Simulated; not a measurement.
# Structure optimisation: calcium, dhcp

Theory: DFT, PBE, plane waves (420 eV) with PAW, scalar-relativistic.

k-point mesh 9×9×3, Fermi-Dirac smearing 0.1 eV, no spin polarisation. Cell and atoms relax.

Starting structure:

```cif
data_structure
_symmetry_space_group_name_H-M 'P 1'
_symmetry_Int_Tables_number 1
_cell_length_a 3.9516
_cell_length_b 3.9516
_cell_length_c 12.9059
_cell_angle_alpha 90.000
_cell_angle_beta 90.000
_cell_angle_gamma 120.000
_cell_volume 174.53
loop_
_atom_site_label
_atom_site_type_symbol
_atom_site_fract_x
_atom_site_fract_y
_atom_site_fract_z
_atom_site_occupancy
Ca1 Ca 0.00000 0.00000 0.00000 1
Ca2 Ca 0.00000 0.00000 0.50000 1
Ca3 Ca 0.33333 0.66667 0.25000 1
Ca4 Ca 0.66667 0.33333 0.75000 1
```

The pressure at the start is -0.5 GPa. By how much does the volume change?

From 43.63 to 42.30 Å³ per atom, -3.0 %. The final cell has a = 3.906 Å, c = 12.810 Å (c/a = 3.280).

How much energy does the relaxation gain?

2.1 meV per atom.

Path of the relaxation (the plane waves are chosen anew near the end, which can shift the energy a little):

```json
{"step": "0", "E − E(final) (meV/atom)": "2.11", "V (Å³/atom)": "43.632", "P (GPa)": "-0.50", "max force (eV/Å)": "0.000"}
{"step": "1", "E − E(final) (meV/atom)": "0.52", "V (Å³/atom)": "42.984", "P (GPa)": "-0.26", "max force (eV/Å)": "0.000"}
{"step": "2", "E − E(final) (meV/atom)": "-0.05", "V (Å³/atom)": "42.304", "P (GPa)": "0.01", "max force (eV/Å)": "0.000"}
{"step": "3", "E − E(final) (meV/atom)": "0.00", "V (Å³/atom)": "42.304", "P (GPa)": "0.01", "max force (eV/Å)": "0.000"}
```

Run time: the PBE relaxation behind this (4 atoms in its input) took 34 s (wall time) on one thread of Intel Xeon Platinum 8259CL (Skylake/Cascade Lake). Launch command: `dft run input.yaml --threads 1 --pin off --max-ram 3584MiB --backend cpu --events-out ev --progress --plain --runs-dir out`. The host was shared, so the time is rough. The program was a development build.
